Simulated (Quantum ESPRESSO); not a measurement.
# SiC (Moissanite 3C): modes at Γ and the response to a field, part 3 of 4

Which modes does SiC (Moissanite 3C) have at the zone centre?

Quantum ESPRESSO 7.5; DFT LDA, scalar-relativistic, plane waves, GBRV ultrasoft pseudopotentials.

So far. Step 6 (Zone-centre analysis): The rule moves no optical mode by more than 0.1 cm⁻¹. Step 7 (The LO-TO splitting (1 0 0)): The field moves one mode, from 798 to 974 cm⁻¹; the others stay.

## Step 9: Linear response at Γ, volume × 0.94

It starts from a fresh copy of the ground state of step 8.

Contents of ph.in:

```
phonons
&INPUTPH
  prefix = 'x'
  outdir = './tmp'
  fildyn = 's.dyn'
  tr2_ph = 1.0d-18
  epsil  = .true.
/
0.000000000000 0.000000000000 0.000000000000
```

On the command line:

```
> OMP_NUM_THREADS=1 mpirun -n 4 ph.x -nk 4 -in ph.in > ph.out
```

What it wrote:

```text
[banners, grids, parts of the stress and lines that vanish by symmetry left out]
[banner, memory and clock lines left out]
Program PHONON v.7.5

     ./tmp/x.save/

     IMPORTANT: XC functional enforced from input :
     Exchange-correlation= PZ
                           (   1   1   0   0   0   0   0)
     Any further DFT definition will be discarded
     Please, verify this is what you really want

     G-vector sticks info

     Reading collected, re-writing distributed wavefunctions in ./tmp/

     Number and degeneracy of irreps per q-point
       N         xq(1)         xq(2)         xq(3)   N irreps
       1   0.000000000   0.000000000   0.000000000       2
        3   3

     Calculation of q =    0.0000000   0.0000000   0.0000000

     phonons

     bravais-lattice index     =            2
     lattice parameter (alat)  =       8.0123  a.u.
     unit-cell volume          =     128.5922 (a.u.)^3
     number of atoms/cell      =            2
     number of atomic types    =            2
     kinetic-energy cut-off    =      55.0000  Ry
     charge density cut-off    =     440.0000  Ry
     convergence threshold     =      1.0E-18
     beta                      =       0.7000
     number of iterations used =            4
     Exchange-correlation= PZ
                           (   1   1   0   0   0   0   0)

     celldm(1)=    8.01232  celldm(2)=    0.00000  celldm(3)=    0.00000
     celldm(4)=    0.00000  celldm(5)=    0.00000  celldm(6)=    0.00000

     crystal axes: (cart. coord. in units of alat)
               a(1) = ( -0.5000  0.0000  0.5000 )
               a(2) = (  0.0000  0.5000  0.5000 )
               a(3) = ( -0.5000  0.5000  0.0000 )

     reciprocal axes: (cart. coord. in units 2 pi/alat)
               b(1) = ( -1.0000 -1.0000  1.0000 )
               b(2) = (  1.0000  1.0000  1.0000 )
               b(3) = ( -1.0000  1.0000 -1.0000 )

     Atoms inside the unit cell:

     Cartesian axes

     site n.  atom      mass           positions (alat units)
        1  Si     28.0850   tau(    1) = (    0.00000    0.00000    0.00000  )
        2  C      12.0110   tau(    2) = (   -0.25000    0.25000    0.25000  )

     Computing dynamical matrix for
                    q = (   0.0000000   0.0000000   0.0000000 )

     25 Sym.Ops. (with q -> -q+G )

     G cutoff =  715.4995  (  19987 G-vectors)     FFT grid: ( 40, 40, 40)
     G cutoff =  357.7498  (   7119 G-vectors)  smooth grid: ( 27, 27, 27)
     number of k points=    72
                       cart. coord. in units 2pi/alat
        k(    1) = (   0.0000000   0.0000000   0.0000000), wk =   0.0011574
        k(    2) = (  -0.0833333   0.0833333  -0.0833333), wk =   0.0092593
        k(    3) = (  -0.1666667   0.1666667  -0.1666667), wk =   0.0092593
        [... further k-points left out ...]

     PseudoPot. # 1 for Si read from file:
     ./pseudo/Si.upf
     Pseudo is Ultrasoft + core correction, Zval =  4.0
     Using radial grid of  899 points,  6 beta functions with:
                l(1) =   0
                l(2) =   0
                l(3) =   1
                l(4) =   1
                l(5) =   2
                l(6) =   2
     Q(r) pseudized with  8 coefficients,  rinner =    0.900   0.900   0.900
                                                       0.900   0.900

     PseudoPot. # 2 for C  read from file:
     ./pseudo/C.upf
     Pseudo is Ultrasoft + core correction, Zval =  4.0
     Using radial grid of  721 points,  4 beta functions with:
                l(1) =   0
                l(2) =   0
                l(3) =   1
                l(4) =   1
     Q(r) pseudized with  8 coefficients,  rinner =    1.100   1.100   1.100

     Mode symmetry, T_d (-43m)  point group:

     Electric field:
     Dielectric constant
     Born effective charges as d Force / d E

     Atomic displacements:
     There are    2 irreducible representations

     Representation     1      3 modes -  To be done

     Representation     2      3 modes -  To be done

     Alpha used in Ewald sum =   2.8000

     Electric Fields Calculation

      iter #   1   av.it.:   5.2
      thresh= 1.000E-02 alpha_mix =  0.700 |ddv_scf|^2 =  2.794E-08

      iter #   2   av.it.:  10.9
      thresh= 1.672E-05 alpha_mix =  0.700 |ddv_scf|^2 =  2.352E-10

      iter #   3   av.it.:  11.2
      thresh= 1.534E-06 alpha_mix =  0.700 |ddv_scf|^2 =  1.224E-11

      iter #   4   av.it.:  11.2
      thresh= 3.499E-07 alpha_mix =  0.700 |ddv_scf|^2 =  6.856E-14

      iter #   5   av.it.:  10.6
      thresh= 2.618E-08 alpha_mix =  0.700 |ddv_scf|^2 =  9.227E-16

      iter #   6   av.it.:  10.1
      thresh= 3.038E-09 alpha_mix =  0.700 |ddv_scf|^2 =  1.573E-17

      iter #   7   av.it.:  11.0
      thresh= 3.966E-10 alpha_mix =  0.700 |ddv_scf|^2 =  1.940E-20

     End of electric fields calculation

          Dielectric constant in cartesian axis

          (       6.787030384       0.000000000       0.000000000 )
          (       0.000000000       6.787030384       0.000000000 )
          (       0.000000000       0.000000000       6.787030384 )

          Effective charges (d Force / dE) in cartesian axis without acoustic sum rule applied (asr)

           atom    1  Si    Mean Z*:        2.77363
      Ex  (        2.77363       -0.00000       -0.00000 )
      Ey  (       -0.00000        2.77363        0.00000 )
      Ez  (       -0.00000        0.00000        2.77363 )
           atom    2  C     Mean Z*:       -2.77534
      Ex  (       -2.77534        0.00000       -0.00000 )
      Ey  (       -0.00000       -2.77534        0.00000 )
      Ez  (        0.00000        0.00000       -2.77534 )

          Effective charges Sum: Mean:       -0.00171
             -0.00171       -0.00000        0.00000
             -0.00000       -0.00171        0.00000
             -0.00000        0.00000       -0.00171

          Effective charges (d Force / dE) in cartesian axis with asr applied:
           atom    1  Si    Mean Z*:        2.77448
      E*x (        2.77448       -0.00000        0.00000 )
      E*y (        0.00000        2.77448       -0.00000 )
      E*z (       -0.00000       -0.00000        2.77448 )
           atom    2  C     Mean Z*:       -2.77448
      E*x (       -2.77448        0.00000       -0.00000 )
      E*y (       -0.00000       -2.77448        0.00000 )
      E*z (        0.00000        0.00000       -2.77448 )

     Representation #   1 modes #   1   2   3

     Self-consistent Calculation

      iter #   1   av.it.:   5.7
      thresh= 1.000E-02 alpha_mix =  0.700 |ddv_scf|^2 =  1.736E-07

      iter #   2   av.it.:  11.1
      thresh= 4.166E-05 alpha_mix =  0.700 |ddv_scf|^2 =  1.213E-09

      iter #   3   av.it.:  11.1
      thresh= 3.483E-06 alpha_mix =  0.700 |ddv_scf|^2 =  2.890E-12

      iter #   4   av.it.:  11.4
      thresh= 1.700E-07 alpha_mix =  0.700 |ddv_scf|^2 =  4.064E-14

      iter #   5   av.it.:  11.0
      thresh= 2.016E-08 alpha_mix =  0.700 |ddv_scf|^2 =  3.839E-16

      iter #   6   av.it.:  10.8
      thresh= 1.959E-09 alpha_mix =  0.700 |ddv_scf|^2 =  7.363E-19

     End of self-consistent calculation

     Convergence has been achieved

     Representation #   2 modes #   4   5   6

     Self-consistent Calculation

      iter #   1   av.it.:   5.2
      thresh= 1.000E-02 alpha_mix =  0.700 |ddv_scf|^2 =  7.990E-09

      iter #   2   av.it.:  11.6
      thresh= 8.939E-06 alpha_mix =  0.700 |ddv_scf|^2 =  5.672E-10

      iter #   3   av.it.:  10.8
      thresh= 2.382E-06 alpha_mix =  0.700 |ddv_scf|^2 =  6.753E-12

      iter #   4   av.it.:  11.0
      thresh= 2.599E-07 alpha_mix =  0.700 |ddv_scf|^2 =  4.697E-14

      iter #   5   av.it.:  11.5
      thresh= 2.167E-08 alpha_mix =  0.700 |ddv_scf|^2 =  1.142E-15

      iter #   6   av.it.:  11.7
      thresh= 3.379E-09 alpha_mix =  0.700 |ddv_scf|^2 =  6.307E-18

      iter #   7   av.it.:  10.8
      thresh= 2.511E-10 alpha_mix =  0.700 |ddv_scf|^2 =  1.430E-19

     End of self-consistent calculation

     Convergence has been achieved

     Number of q in the star =    1
     List of q in the star:
          1   0.000000000   0.000000000   0.000000000

          Dielectric constant in cartesian axis

          (       6.787030384       0.000000000       0.000000000 )
          (       0.000000000       6.787030384       0.000000000 )
          (       0.000000000       0.000000000       6.787030384 )

          Effective charges (d Force / dE) in cartesian axis without acoustic sum rule applied (asr)

           atom    1  Si    Mean Z*:        2.77363
      Ex  (        2.77363       -0.00000       -0.00000 )
      Ey  (       -0.00000        2.77363        0.00000 )
      Ez  (       -0.00000        0.00000        2.77363 )
           atom    2  C     Mean Z*:       -2.77534
      Ex  (       -2.77534        0.00000       -0.00000 )
      Ey  (       -0.00000       -2.77534        0.00000 )
      Ez  (        0.00000        0.00000       -2.77534 )

          Effective charges Sum: Mean:       -0.00171
             -0.00171       -0.00000        0.00000
             -0.00000       -0.00171        0.00000
             -0.00000        0.00000       -0.00171

          Effective charges (d Force / dE) in cartesian axis with asr applied:
           atom    1  Si    Mean Z*:        2.77448
      E*x (        2.77448       -0.00000        0.00000 )
      E*y (        0.00000        2.77448       -0.00000 )
      E*z (       -0.00000       -0.00000        2.77448 )
           atom    2  C     Mean Z*:       -2.77448
      E*x (       -2.77448        0.00000       -0.00000 )
      E*y (       -0.00000       -2.77448        0.00000 )
      E*z (        0.00000        0.00000       -2.77448 )

     Diagonalizing the dynamical matrix

     q = (    0.000000000   0.000000000   0.000000000 )

 **************************************************************************
     freq (    1) =      -0.160417 [THz] =      -5.350937 [cm-1]
     freq (    2) =      -0.160417 [THz] =      -5.350937 [cm-1]
     freq (    3) =      -0.160417 [THz] =      -5.350937 [cm-1]
     freq (    4) =      25.669400 [THz] =     856.239004 [cm-1]
     freq (    5) =      25.669400 [THz] =     856.239004 [cm-1]
     freq (    6) =      25.669400 [THz] =     856.239004 [cm-1]
 **************************************************************************

     Mode symmetry, T_d (-43m)  point group:

     freq (   1-   3) =         -5.4  [cm-1]   --> T_2  G_15 P_4   I+R
     freq (   4-   6) =        856.2  [cm-1]   --> T_2  G_15 P_4   I+R
```

Wall time 28 s (4 MPI ranks of Intel Xeon Platinum 8375C at 2.90GHz (Ice Lake), shared host).

Read from the output:

| Quantity | Value |
| --- | --- |
| miss of the charge sum rule | 0.001710 e |
| largest acoustic frequency at the zone centre before the sum rule | -5.35 cm⁻¹ |
| highest optical zone-centre mode (no LO-TO term) | 856.2 cm⁻¹ |
| lowest optical zone-centre mode | 856.2 cm⁻¹ |
| mean high-frequency dielectric constant | 6.787 |
| largest Born charge in size (third of the trace) | 2.775 e |

Born charge (rows field, columns displacement), before the sum rule (e), principal values of the symmetric part by kind of site:

```csv
atom,atoms with these values,low,middle,high,mean
Si1,1,2.77,2.77,2.77,2.77
C2,1,-2.78,-2.78,-2.78,-2.78
```

In full for Si1:

```
2.77 0.00 0.00
0.00 2.77 0.00
0.00 0.00 2.77
```

High-frequency dielectric tensor:

```
6.79 0.00 0.00
0.00 6.79 0.00
0.00 0.00 6.79
```

The highest optical mode without the LO-TO term lies at 856.2 cm⁻¹.

## Step 10: Self-consistent run for the response, volume × 0.97

Contents of scf.in:

```
&CONTROL
  calculation = 'scf'
  prefix      = 'x'
  outdir      = './tmp'
  pseudo_dir  = './pseudo'
  tprnfor     = .true.
  tstress     = .true.
/
&SYSTEM
  ibrav       = 2
  celldm(1)   = 8.09666491
  nat         = 2
  ntyp        = 2
  ecutwfc     = 55.0
  ecutrho     = 440.0
  occupations = 'fixed'
  nbnd        = 6
/
&ELECTRONS
  conv_thr         = 1.0d-12
  mixing_beta      = 0.7
  electron_maxstep = 100
/
ATOMIC_SPECIES
 Si     28.0850  Si.upf
 C      12.0110  C.upf
ATOMIC_POSITIONS crystal
 Si     0.000000000   0.000000000   0.000000000
 C      0.250000000   0.250000000   0.250000000
K_POINTS automatic
 12 12 12 0 0 0
```

On the command line:

```
> OMP_NUM_THREADS=1 mpirun -n 4 pw.x -nk 4 -in scf.in > scf.out
```

What it wrote:

```text
[banners, grids, parts of the stress and lines that vanish by symmetry left out]
[banner, memory and clock lines left out]
Program PWSCF v.7.5

[...]
kinetic-energy cutoff     =      55.0000  Ry
     charge density cutoff     =     440.0000  Ry
     scf convergence threshold =      1.0E-12
[...]
Exchange-correlation= SLA  PZ   NOGX NOGC
                           (   1   1   0   0   0   0   0)
[...]
24 Sym. Ops. (no inversion) found
[...]
number of k points=    72
[...]
End of self-consistent calculation
[...]
highest occupied, lowest unoccupied level (ev):     9.8662   11.1410
!    total energy              =     -21.19959481 Ry
[...]
convergence has been achieved in  13 iterations
[...]
atom    1 type  1   force =     0.00000000    0.00000000    0.00000000
     atom    2 type  2   force =     0.00000000    0.00000000    0.00000000
     Total force =     0.000000     Total SCF correction =     0.000000
[...]
total   stress  (Ry/bohr**3)                   (kbar)     P=       74.89
[...]
XML data file, charge density, pseudopotentials, collected wavefunctions
```

Elapsed: 3.9 s, on 4 MPI ranks; 15 s of CPU time.

Read from the output:

```yaml
volume_per_atom: 9.832 Å³
pressure: 7.489 GPa
gap_on_the_k_mesh: 1.275 eV
```

## Step 11: Zone-centre response, volume × 0.97

It starts from a fresh copy of the ground state of step 10.

ph.in is that of step 9.

On the command line:

```
> OMP_NUM_THREADS=1 mpirun -n 4 ph.x -nk 4 -in ph.in > ph.out
```

What it wrote:

```text
[banners, grids, parts of the stress and lines that vanish by symmetry left out]
[banner, memory and clock lines left out]
Program PHONON v.7.5

[...]
Exchange-correlation= PZ
                           (   1   1   0   0   0   0   0)
[...]
kinetic-energy cut-off    =      55.0000  Ry
     charge density cut-off    =     440.0000  Ry
     convergence threshold     =      1.0E-18
[...]
Exchange-correlation= PZ
                           (   1   1   0   0   0   0   0)
[...]
q = (   0.0000000   0.0000000   0.0000000 )
     25 Sym.Ops. (with q -> -q+G )
     G cutoff =  730.6431  (  20539 G-vectors)     FFT grid: ( 40, 40, 40)
     G cutoff =  365.3215  (   7391 G-vectors)  smooth grid: ( 27, 27, 27)
     number of k points=    72
[...]
Mode symmetry, T_d (-43m)  point group:
[...]
Dielectric constant
[...]
End of electric fields calculation
          Dielectric constant in cartesian axis
[...]
Ey  (       -0.00000        2.75182        0.00000 )
      Ez  (       -0.00000        0.00000        2.75182 )
           atom    2  C     Mean Z*:       -2.75345
      Ex  (       -2.75345        0.00000       -0.00000 )
      Ey  (        0.00000       -2.75345       -0.00000 )
      Ez  (       -0.00000        0.00000       -2.75345 )
          Effective charges Sum: Mean:       -0.00164
[...]
Effective charges (d Force / dE) in cartesian axis with asr applied:
           atom    1  Si    Mean Z*:        2.75263
[...]
atom    2  C     Mean Z*:       -2.75263
[...]
q = (    0.000000000   0.000000000   0.000000000 )
[...]
freq (    1) =      -0.190743 [THz] =      -6.362512 [cm-1]
     freq (    2) =      -0.190743 [THz] =      -6.362512 [cm-1]
     freq (    3) =      -0.190743 [THz] =      -6.362512 [cm-1]
     freq (    4) =      24.775264 [THz] =     826.413842 [cm-1]
     freq (    5) =      24.775264 [THz] =     826.413842 [cm-1]
     freq (    6) =      24.775264 [THz] =     826.413842 [cm-1]
[...]
Mode symmetry, T_d (-43m)  point group:
     freq (   1-   3) =         -6.4  [cm-1]   --> T_2  G_15 P_4   I+R
     freq (   4-   6) =        826.4  [cm-1]   --> T_2  G_15 P_4   I+R
```

Elapsed: 29 s, on 4 MPI ranks.

Numbers from this step:

```
miss of the charge sum rule                                       : 0.001630 e
largest acoustic frequency at the zone centre before the sum rule : -6.36 cm⁻¹
highest optical zone-centre mode (no LO-TO term)                  : 826.4 cm⁻¹
lowest optical zone-centre mode                                   : 826.4 cm⁻¹
mean high-frequency dielectric constant                           : 6.853
largest Born charge in size (third of the trace)                  : 2.753 e
```

Born charge (rows field, columns displacement), before the sum rule (e), principal values of the symmetric part by kind of site:

```csv
atom,atoms with these values,low,middle,high,mean
Si1,1,2.75,2.75,2.75,2.75
C2,1,-2.75,-2.75,-2.75,-2.75
```

In full for Si1:

```
2.75 0.00 0.00
0.00 2.75 0.00
0.00 0.00 2.75
```

The highest optical mode without the LO-TO term lies at 826.4 cm⁻¹, -29.8 from the run before.

## Step 12: Self-consistent run for the response, volume × 1.03

scf.in, as its differences from that of step 10:

```diff
@@ -10,3 +10,3 @@
   ibrav       = 2
-  celldm(1)   = 8.09666491
+  celldm(1)   = 8.26027798
   nat         = 2
```

On the command line:

```
> OMP_NUM_THREADS=1 mpirun -n 4 pw.x -nk 4 -in scf.in > scf.out
```

What it wrote:

```text
[banners, grids, parts of the stress and lines that vanish by symmetry left out]
[banner, memory and clock lines left out]
Program PWSCF v.7.5

[...]
kinetic-energy cutoff     =      55.0000  Ry
     charge density cutoff     =     440.0000  Ry
     scf convergence threshold =      1.0E-12
[...]
Exchange-correlation= SLA  PZ   NOGX NOGC
                           (   1   1   0   0   0   0   0)
[...]
24 Sym. Ops. (no inversion) found
[...]
number of k points=    72
[...]
End of self-consistent calculation
[...]
highest occupied, lowest unoccupied level (ev):     9.1054   10.4312
!    total energy              =     -21.19974856 Ry
[...]
convergence has been achieved in  13 iterations
[...]
atom    1 type  1   force =    -0.00000000    0.00000000   -0.00000000
     atom    2 type  2   force =     0.00000000    0.00000000   -0.00000000
     Total force =     0.000000     Total SCF correction =     0.000000
[...]
total   stress  (Ry/bohr**3)                   (kbar)     P=      -63.14
[...]
XML data file, charge density, pseudopotentials, collected wavefunctions
```

Wall time 4 s (4 MPI ranks); 15 s of CPU time.

This step gave:

- volume per atom: 10.44 Å³
- pressure: -6.314 GPa
- gap on the k-mesh: 1.326 eV

## Step 13: Zone-centre response, volume × 1.03

It starts from a fresh copy of the ground state of step 12.

ph.in is that of step 11.

On the command line:

```
> OMP_NUM_THREADS=1 mpirun -n 4 ph.x -nk 4 -in ph.in > ph.out
```

What it wrote:

```text
[banners, grids, parts of the stress and lines that vanish by symmetry left out]
[banner, memory and clock lines left out]
Program PHONON v.7.5

[...]
Exchange-correlation= PZ
                           (   1   1   0   0   0   0   0)
[...]
kinetic-energy cut-off    =      55.0000  Ry
     charge density cut-off    =     440.0000  Ry
     convergence threshold     =      1.0E-18
[...]
Exchange-correlation= PZ
                           (   1   1   0   0   0   0   0)
[...]
q = (   0.0000000   0.0000000   0.0000000 )
     25 Sym.Ops. (with q -> -q+G )
     G cutoff =  760.4703  (  22123 G-vectors)     FFT grid: ( 40, 40, 40)
     G cutoff =  380.2352  (   7799 G-vectors)  smooth grid: ( 27, 27, 27)
     number of k points=    72
[...]
Mode symmetry, T_d (-43m)  point group:
[...]
Dielectric constant
[...]
End of electric fields calculation
          Dielectric constant in cartesian axis
[...]
Ey  (        0.00000        2.70835       -0.00000 )
      Ez  (        0.00000       -0.00000        2.70835 )
           atom    2  C     Mean Z*:       -2.70987
      Ex  (       -2.70987       -0.00000        0.00000 )
      Ey  (       -0.00000       -2.70987        0.00000 )
      Ez  (       -0.00000       -0.00000       -2.70987 )
          Effective charges Sum: Mean:       -0.00152
[...]
Effective charges (d Force / dE) in cartesian axis with asr applied:
           atom    1  Si    Mean Z*:        2.70911
[...]
atom    2  C     Mean Z*:       -2.70911
[...]
q = (    0.000000000   0.000000000   0.000000000 )
[...]
freq (    1) =      -0.130425 [THz] =      -4.350507 [cm-1]
     freq (    2) =      -0.130425 [THz] =      -4.350507 [cm-1]
     freq (    3) =      -0.130425 [THz] =      -4.350507 [cm-1]
     freq (    4) =      23.145245 [THz] =     772.042273 [cm-1]
     freq (    5) =      23.145245 [THz] =     772.042273 [cm-1]
     freq (    6) =      23.145245 [THz] =     772.042273 [cm-1]
[...]
Mode symmetry, T_d (-43m)  point group:
     freq (   1-   3) =         -4.4  [cm-1]   --> T_2  G_15 P_4   I+R
     freq (   4-   6) =        772.0  [cm-1]   --> T_2  G_15 P_4   I+R
```

Elapsed: 30 s, on 4 MPI ranks; 2 min of CPU time.

Read from the output:

| Item | Value |
| --- | --- |
| miss of the charge sum rule | 0.001520 e |
| largest acoustic frequency at the zone centre before the sum rule | -4.35 cm⁻¹ |
| highest optical zone-centre mode (no LO-TO term) | 772.0 cm⁻¹ |
| lowest optical zone-centre mode | 772.0 cm⁻¹ |
| mean high-frequency dielectric constant | 7.003 |
| largest Born charge in size (third of the trace) | 2.710 e |

Born charge (rows field, columns displacement), before the sum rule (e), principal values of the symmetric part by kind of site:

```csv
atom,atoms with these values,low,middle,high,mean
Si1,1,2.71,2.71,2.71,2.71
C2,1,-2.71,-2.71,-2.71,-2.71
```

In full for C2:

```
-2.71  0.00  0.00
 0.00 -2.71  0.00
 0.00  0.00 -2.71
```

The highest optical mode without the LO-TO term lies at 772.0 cm⁻¹, -54.4 from the run before.

[end of part 3 of 4]

[Host names and launcher messages were left out of these logs when they were recorded.]

[Logs are printed without paths, hosts, clocks, repeated set-up lines and the standing remarks that a program may print on its own settings, such as how far it seeks lower states.]

[Hosts, paths, dates, database ids (printed as entryN), source tags and the programs' standing remarks are cut or masked in the printed files.]
